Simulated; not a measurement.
## Is this CrGe4Mo structure stable?

The structure comes from a generated guess, relaxed at this level; another structure or a mixture of phases may lie lower.

Computed with DFT PBE, scalar-relativistic, plane waves, PAW. Cutoff 420 eV, Γ-centred 12×12×6 mesh (6-atom cell), Gaussian smearing of 0.10 eV, no spin polarisation.

Space group P4/mmm (No. 123). a = 3.290 Å, b = 3.290 Å, c = 8.170 Å, α = 90.00°, β = 90.00°, γ = 90.00°
```
atom  site  symmetry       x       y       z
  Cr    1a     4/mmm  0.0000  0.0000  0.0000
  Ge    2g       4mm  0.0000  0.0000  0.6661
  Ge    2h       4mm  0.5000  0.5000  0.1563
  Mo    1d     4/mmm  0.5000  0.5000  0.5000
```

Energies over the elements count from the elements' standard structures at the same level, with no fitted energy shifts.

**Question.** These tests were run: energy against the elements; random kick, then relaxation without symmetry; phonons on a 2×2×1 q mesh; elastic tensor. What do they show?

**Answer.**

```json
{"test": "energy against the elements", "result": "−0.03 eV/atom"}
{"test": "random kick, then relaxation without symmetry", "result": "returns"}
{"test": "phonons on a 2×2×1 q mesh", "result": "no imaginary mode on the mesh"}
{"test": "elastic tensor", "result": "least eigenvalue 127 GPa"}
```

It fails none of these tests. Whether a mixture of other phases lies lower isn't tested here.

For metals, differences of a few meV/atom aren't resolved. Trial moments died out on the coarse mesh, so the last step has no spin; another magnetic start might hold. The kick test ran on a coarse mesh. The run for the phonons used a 12×12×6 k mesh and Fermi–Dirac smearing of 0.15 eV. The run for the elastic tensor used a 12×12×6 k mesh and Fermi–Dirac smearing of 0.15 eV.

Wall times, where recorded: PBE single point (2 runs, 6 atoms), 1.2 to 6.7 s each; PBE cell relaxation (6 atoms), 14 s; PBE elastic-constant run (6 atoms), 7.6 min; PBE phonon run, 11 min. They ran on 4 threads of Arm Neoverse V2. Launch command: `dft run input.yaml --threads 4 --pin off --max-ram 8192MiB --backend cpu --events-out ev --progress --plain --runs-dir out`. Each time covers all that its run computed. The hosts were shared, so the times are rough. The program was a development build.
